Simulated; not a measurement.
# Mg started in the widest void in zincblende BeTe, 65 atoms, charge +2

Level of theory: DFT, PBEsol, PAW, plane waves.

Command:

```sh
dft run in.yaml --threads 8 --pin off --max-ram 118750MiB --runs-dir r --events-out ev --progress --plain --backend cuda --devices 0, --max-vram 170GiB
```

The input less its lattice and atoms:

```yaml
crystal:
  symmetry: { detect: false }
kpoints:
  mp_grid: { grid: [1, 1, 1], shift: [0.25, 0.25, 0.25] }
hamiltonian:
  xc: pbesol
total_charge: 2
scf:
  occupations: { method: fermi_dirac, width: 0.01 }
relax:
  f_tol: 0.03
  max_steps: 80
  escape_saddle: false
  adjacent_minimum: "off"
output:
  forces: true
  eigenvalues: true
  populations: true
  charged_corrections: { epsilon: 9 }
```

Start:

```
Be Te Mg
1.0
    11.20944    0.00000    0.00000
     0.00000   11.20944    0.00000
     0.00000    0.00000   11.20944
Be Te Mg
32 32 1
Direct
  0.00158 0.00021 0.00266
  0.00449 0.99955 0.50062
  0.00089 0.49860 0.00144
  0.00263 0.49891 0.50027
  0.50241 0.00028 0.99725
  0.50377 0.99992 0.49699
  0.50195 0.50167 0.99974
  0.50000 0.49832 0.50198
  0.25052 0.25111 0.00244
  0.24813 0.25250 0.49966
  0.25198 0.75251 0.99939
  0.25120 0.75240 0.49952
  0.74883 0.24890 0.00136
  0.75001 0.24848 0.49894
  0.75116 0.74966 0.99710
  0.75124 0.74759 0.49954
  0.24887 0.99711 0.25239
  0.24771 0.99930 0.74786
  0.25042 0.49936 0.25172
  0.24963 0.50371 0.75175
  0.74798 0.99726 0.25059
  0.75014 0.99985 0.74861
  0.74750 0.49985 0.25018
  0.74717 0.50165 0.75146
  0.99703 0.24605 0.25026
  0.00195 0.25288 0.74898
  0.99886 0.74615 0.24962
  0.99762 0.75071 0.75155
  0.49718 0.24782 0.24948
  0.50364 0.25391 0.74919
  0.49798 0.75146 0.24784
  0.49891 0.74823 0.75030
  0.12385 0.12469 0.12195
  0.12288 0.12626 0.62433
  0.12377 0.62341 0.12641
  0.12576 0.62431 0.62427
  0.62783 0.12849 0.12550
  0.62659 0.12424 0.62671
  0.62481 0.62304 0.12481
  0.62614 0.62604 0.62436
  0.37323 0.37453 0.12222
  0.37523 0.37461 0.62615
  0.37602 0.87433 0.12472
  0.37414 0.87613 0.62372
  0.87509 0.37428 0.12487
  0.87364 0.37079 0.62277
  0.87484 0.87491 0.12687
  0.87259 0.87508 0.62812
  0.37495 0.12657 0.37382
  0.37293 0.12476 0.87453
  0.37642 0.62144 0.37784
  0.37371 0.62450 0.87632
  0.87452 0.12252 0.37634
  0.87635 0.12745 0.87485
  0.87484 0.62266 0.37424
  0.87639 0.62507 0.87375
  0.12287 0.37467 0.37440
  0.12478 0.37709 0.87412
  0.12465 0.87526 0.37496
  0.12384 0.87555 0.87504
  0.62691 0.37693 0.37392
  0.62328 0.37810 0.87538
  0.62562 0.87657 0.37392
  0.62571 0.87778 0.87456
  0.37490 0.37343 0.37316
```

Steps:

| step | energy less the first (eV) | largest force component (eV/Å) |
| --- | --- | --- |
| start | 0.000 | 0.980 |
| 1 | -0.563 | 0.582 |
| 2 | -0.834 | 0.079 |
| 3 | -0.840 | 0.046 |
| 4 | -0.842 | 0.012 |

A structure on the way, about -0.56 eV from the start:

```xyz
65
Lattice="11.2094 0.0000 0.0000 0.0000 11.2094 0.0000 0.0000 0.0000 11.2094" Properties=species:S:1:pos:R:3 pbc="T T T"
Be   11.1883   11.1942   11.1761
Be   11.1854   11.2011    5.6021
Be   11.1988    5.6010   11.2004
Be   11.1691    5.6651    5.6637
Be    5.5907   11.1837   11.1795
Be    5.6639   11.1684    5.6891
Be    5.6617    5.6582   11.1662
Be    5.6919    5.7295    5.6942
Be    2.7279    2.7195   11.1557
Be    2.7162    2.7010    5.6988
Be    2.7955    8.4275   11.1853
Be    2.7225    8.4379    5.6895
Be    8.4274    2.7747   11.1936
Be    8.4840    2.7492    5.6827
Be    8.4282    8.4292   11.1872
Be    8.4251    8.4403    5.6256
Be    2.7160   11.1612    2.7143
Be    2.8177   11.1981    8.4383
Be    2.6977    5.7079    2.7048
Be    2.7307    5.6776    8.4432
Be    8.4239   11.1715    2.7869
Be    8.4294   11.1809    8.4011
Be    8.4335    5.6635    2.7575
Be    8.4333    5.6042    8.4305
Be   11.1519    2.7368    2.7180
Be   11.1631    2.7746    8.4342
Be   11.1741    8.4289    2.7821
Be   11.1770    8.4160    8.4390
Be    5.6871    2.6850    2.6952
Be    5.6490    2.7239    8.4455
Be    5.6842    8.4372    2.7186
Be    5.6129    8.4553    8.4195
Te    1.3782    1.3657    1.4064
Te    1.3799    1.3485    7.0627
Te    1.3787    7.0860    1.3425
Te    1.3489    7.0577    7.0459
Te    7.0260    1.3110    1.3409
Te    7.0293    1.4033    7.0139
Te    7.0437    7.0517    1.3638
Te    7.0464    7.0628    7.0742
Te    4.1868    4.1878    1.3044
Te    4.2168    4.2202    7.0926
Te    4.2029    9.8136    1.4009
Te    4.2134    9.8101    7.0148
Te    9.7860    4.2184    1.4006
Te    9.8226    4.2653    7.0448
Te    9.8118    9.8069    1.3644
Te    9.8588    9.8146    6.9829
Te    4.2081    1.2806    4.1893
Te    4.2341    1.4146    9.8035
Te    4.2020    7.1402    4.1859
Te    4.2268    7.0389    9.7967
Te    9.8075    1.3907    4.1845
Te    9.7864    1.3566    9.8128
Te    9.8083    7.0373    4.2285
Te    9.8080    6.9972    9.8406
Te    1.3164    4.1842    4.1993
Te    1.3966    4.1910    9.8038
Te    1.3912    9.7887    4.2072
Te    1.4020    9.8036    9.8035
Te    7.0893    4.1860    4.2352
Te    7.0280    4.1791    9.8129
Te    7.0023    9.7910    4.2140
Te    7.0179    9.7986    9.8131
Mg    4.2016    4.1978    4.1780
```

End:

```xyz
65
Lattice="11.2094 0.0000 0.0000 0.0000 11.2094 0.0000 0.0000 0.0000 11.2094" Properties=species:S:1:pos:R:3 pbc="T T T"
Be   11.1922   11.1913   11.1922
Be   11.1936   11.1938    5.5959
Be   11.1934    5.5963   11.1929
Be   11.1856    5.6375    5.6380
Be    5.5965   11.1934   11.1928
Be    5.6376   11.1853    5.6376
Be    5.6379    5.6370   11.1858
Be    5.6970    5.6971    5.6979
Be    2.7562    2.7557   11.1749
Be    2.7199    2.7187    5.6798
Be    2.8021    8.4177   11.1909
Be    2.7652    8.4325    5.6403
Be    8.4181    2.8013   11.1904
Be    8.4316    2.7651    5.6399
Be    8.4127    8.4118   11.1993
Be    8.4250    8.4245    5.5994
Be    2.7565   11.1741    2.7566
Be    2.8015   11.1926    8.4169
Be    2.7175    5.6808    2.7188
Be    2.7654    5.6401    8.4336
Be    8.4171   11.1920    2.8015
Be    8.4131   11.1981    8.4132
Be    8.4331    5.6398    2.7654
Be    8.4242    5.5998    8.4242
Be   11.1747    2.7565    2.7560
Be   11.1915    2.8020    8.4164
Be   11.1914    8.4174    2.8017
Be   11.1986    8.4131    8.4127
Be    5.6809    2.7174    2.7187
Be    5.6401    2.7661    8.4321
Be    5.6401    8.4331    2.7656
Be    5.5997    8.4243    8.4242
Te    1.3847    1.3841    1.3846
Te    1.3646    1.3651    7.0423
Te    1.3645    7.0441    1.3631
Te    1.3943    7.0169    7.0175
Te    7.0442    1.3646    1.3630
Te    7.0177    1.3934    7.0177
Te    7.0172    7.0167    1.3945
Te    7.0571    7.0567    7.0555
Te    4.1965    4.1964    1.3407
Te    4.2102    4.2112    7.0655
Te    4.2050    9.8069    1.3945
Te    4.2074    9.8113    7.0125
Te    9.8070    4.2045    1.3945
Te    9.8109    4.2072    7.0122
Te    9.8072    9.8075    1.3996
Te    9.8134    9.8133    7.0103
Te    4.1965    1.3407    4.1954
Te    4.2050    1.3960    9.8061
Te    4.2109    7.0658    4.2098
Te    4.2081    7.0125    9.8111
Te    9.8065    1.3959    4.2042
Te    9.8088    1.3996    9.8067
Te    9.8119    7.0124    4.2070
Te    9.8128    7.0109    9.8122
Te    1.3412    4.1963    4.1959
Te    1.3955    4.2040    9.8065
Te    1.3954    9.8063    4.2043
Te    1.4003    9.8082    9.8065
Te    7.0661    4.2111    4.2089
Te    7.0133    4.2074    9.8108
Te    7.0133    9.8114    4.2072
Te    7.0112    9.8122    9.8126
Mg    4.2064    4.2062    4.2040
```

The calculation finished and met its thresholds.

Time: 4.2 s of wall time on one NVIDIA GB200 with 8 processor threads, on a host shared with other runs; peak host memory 2 GiB.

Q: How much energy did the relaxation gain, and which atom moved most?

A: 0.84 eV in 4 steps, from a start with small random displacements (neighbours that lie too close to an added atom are first pushed off); atom 8 (Be) moved 0.16 Å, the median atom 0.04 Å (drift of the whole cell removed).
